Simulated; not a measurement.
Equation of state of cobalt, simple cubic

Theory: DFT, RPBE, plane waves (420 eV) with PAW, scalar-relativistic. The PAW files were generated under PBE, with cores re-solved for the functional.

The cell is scaled uniformly from the relaxed one, with fractional coordinates and shape fixed. Energies are extrapolated to zero smearing, pressures are those at the given smearing. Magnetic state: ferromagnetic.

```
V (Å³/atom)  E − E₀ (meV/atom)  P (GPa)  sphere moment (μB)
     11.648               95.5    21.27                1.75
     12.177               40.8    12.70                1.83
     12.707                9.4     6.09                1.91
     13.236               -0.3     0.09                1.94
     13.766                7.8    -4.68                1.98
     14.295               29.9    -8.56                2.00
     14.825               63.8   -11.68                2.02
```

(1) Fit a third-order Birch-Murnaghan equation.

Results:

(1) V₀ = 13.25 Å³/atom, B₀ = 130 GPa, B₀′ = 3.5.

Run times: 7 timed runs behind this (RPBE equation of state) took 1.7 to 2.8 s of wall time each (median 2.1 s), on 2 threads (processor not recorded). The program was a development build.
